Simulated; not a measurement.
Input

```yaml
crystal:
  lattice:
    - [-2.1416585443, 2.1416585443, 2.1416585443]
    - [2.1416585443, -2.1416585443, 2.1416585443]
    - [2.1416585443, 2.1416585443, -2.1416585443]
  atoms:
    - { symbol: Na, position: [0.0, 0.0, 0.0] }
hamiltonian:
  xc: revpbe
  pseudopotentials:
    kind: paw_fr
    paw:
      Na: "pseudopotentials/Na.paw"
basis:
  ecutwfc: 420
  fft_grid_basis: typed
kpoints:
  mp_grid: { grid: [10, 10, 10], shift: [0, 0, 0] }
magnetization:
  noncollinear: true
  spin_orbit: true
scf:
  occupations: { method: fermi_dirac, width: 0.1 }
```

and its output:

```
Engine: dft, aarch64-unknown-linux-gnu
Pseudopotentials: kind: paw_fr
Pseudopotential: Na, paw_fr, valence charge 9, recommended cutoff 420 eV (normal) 
Functional definition: revPBE
  parameter kappa = 1.245
  parameter beta = 0.06672455060314922
  exchange = pbe_x(kappa = kappa, mu = beta*pi^2/3)
  correlation = pbe_c(beta = beta)
non-collinear run that drives no moment, with spin-orbit: no starting moment large enough to seed its density (crystal.atoms[].spin), no starting occupations that ask for one, no magnetisation constraint and no magnetic field, so the semilocal B_xc is pinned to zero
Crystal: 1 atoms, lattice volume = 39.293 Å³
Basis set: ecut = 420 eV, 767 PW (Γ)
Bands: 18, of which v1, the nominal top of the filled ones, is band 9 counted from 1 (8 counted from 0)
Symmetry: 48 space group operations + 48 with time reversal
Magnetic group: BNS 229.141 (UNI 1643), of the structure as read, at distance tolerance 3.4e-5 Å
k-points: 47 of 1000
Projection manifold: j_resolved (fully-relativistic pseudo-atomic orbitals)
Non-local potential: Na, projectors of the file, l = 0: 3, l = 1: 4, l = 2: 2
PAW form: soft (Blöchl's): semilocal exchange-correlation on the pseudo side does not see the compensation charge
PAW frozen core: Na, regenerated for the run's functional, and the local potential with it (the file was generated under x = pbe(κ = 0.804, μ = 0.2195149727645171), c = pbe(β = 0.06672455060314922))
PAW one-centre angular grid: Na, 110 points (default); XC on 96 Gauss nodes
Initial density: superposition of atomic densities (chi_scale 0.1, normalization cell)
Initial wavefunctions: pseudopotential atomic-orbital guess
Functional: x = revpbe(κ = 1.245, μ = 0.2195149727645171), c = pbe(β = 0.06672455060314922)
SCF iter   1: F=—  HF=-1488.402859 eV  |F-HF|=—  |Δ(HF+E_count)|=         —  Δρ=3.78e-3  dr2=1.14e-2  dr2_m=0.00e0 (ungated)  ethr=3.10e-3  |M|=0.00e0 ∫|m|=0.00e0 μB  |m|>n=0.0e0 m-floor=0.0e0 τ_xc=0.0e0  β_m=0.30  ⟨swp⟩=5.4  Hψ=2006  notcnv=0  defer=6
spin=Noncollinear: Kerker preconditioning applied to the charge; magnetization (m_x, m_y, m_z) channels mix plain (no charge-response kernel on spin).
SCF iter   2: F=—  HF=-1488.403230 eV  |F-HF|=—  |Δ(HF+E_count)|=   3.72e-4  Δρ=3.21e-3  dr2=8.19e-3  dr2_m=0.00e0 (ungated)  ethr=1.27e-4  |M|=0.00e0 ∫|m|=0.00e0 μB  |m|>n=0.0e0 m-floor=0.0e0 τ_xc=0.0e0  β_m=0.40  ⟨swp⟩=1.2  Hψ=619  notcnv=0  defer=20
SCF iter   3: F=—  HF=-1488.403951 eV  |F-HF|=—  |Δ(HF+E_count)|=   7.21e-4  Δρ=1.35e-3  dr2=1.25e-3  dr2_m=0.00e0 (ungated)  ethr=9.10e-5  |M|=0.00e0 ∫|m|=0.00e0 μB  |m|>n=0.0e0 m-floor=0.0e0 τ_xc=0.0e0  β_m=0.49  ⟨swp⟩=1.7  Hψ=395  notcnv=0  defer=24
SCF iter   4: F=—  HF=-1488.403924 eV  |F-HF|=—  |Δ(HF+E_count)|=   2.75e-5  Δρ=4.16e-4  dr2=2.51e-5  dr2_m=0.00e0 (ungated)  ethr=1.39e-5  |M|=0.00e0 ∫|m|=0.00e0 μB  |m|>n=0.0e0 m-floor=0.0e0 τ_xc=0.0e0  β_m=0.74  ⟨swp⟩=1.5  Hψ=453  notcnv=0  defer=24
SCF iter   5: F=—  HF=-1488.403955 eV  |F-HF|=—  |Δ(HF+E_count)|=   3.15e-5  Δρ=4.93e-5  dr2=7.45e-7  dr2_m=0.00e0 (ungated)  ethr=2.79e-7  |M|=0.00e0 ∫|m|=0.00e0 μB  |m|>n=0.0e0 m-floor=0.0e0 τ_xc=0.0e0  β_m=0.87  ⟨swp⟩=2.0  Hψ=565  notcnv=0  defer=24
SCF iter   6: F=-1488.403958 eV  HF=-1488.403958 eV  |F-HF|=1.01e-7  |Δ(HF+E_count)|=   2.57e-6  Δρ=1.32e-5  dr2=6.73e-8  dr2_m=0.00e0 (ungated)  ethr=1.11e-9  |M|=0.00e0 ∫|m|=0.00e0 μB  |m|>n=0.0e0 m-floor=0.0e0 τ_xc=0.0e0  ⟨swp⟩=2.5  Hψ=833  notcnv=0
SCF 1 converged in 6 iterations: F = -1488.403958 eV  dr2 = 6.73e-8
SCF converged after 6 iterations
Magnetization: |M| = 0.0000 μB,  M = (+0.0000, +0.0000, +0.0000) μB
Absolute magnetization: 0.0000 μB (∫|m|)
  site 0: m = (+0.0000, +0.0000, +0.0000) μB, |m| = 0.0000 μB  (R = 1.53 Å)
Free energy (F): -1488.403958 eV
Harris-Foulkes:  -1488.403958 eV  (|F-HF|=1.01e-7)
Internal energy: -1488.385154 eV  (E = F + TS)
E sigma→0 (E₀):  -1488.394556 eV
Entropy (-TS):   -0.018804 eV (-18.804 meV/atom)
Fermi energy:    1.588808 eV
--- Per-component energies (eV) ---
  E_band       = -242.840464
  E_kinetic    = 120.116104
  E_local      = -1459.845680  (includes V_loc(G=0)·N_el)
  E_nonlocal   = 114.857091
  E_hartree    = 535.364038
  E_xc         = -38.573295
  E_vxc        = -49.266625  (∫ρ·V_xc dr)
  E_paw        = -264.793470  (= ΣΔE_a)
  E_vpaw       = -39.424282  (= ΣTr[D̂ρ^β])
  E_aug_tail   = -0.000039  (compensation charges beyond the density's cutoff)
  E_ewald      = -495.491847
  E_core_change = -0.018056  (= ΣΔE_core)
  E_smearing   = -0.018804  (= −TS)
  E_closure    = -0.000000  (closes the sum)
  Σ components = -1488.403958   (vs F -1488.403958, Δ=0.00e0)
```

Cost: the run behind this took 1.3 s of wall time on 4 threads (processor not recorded). The program was a development build.
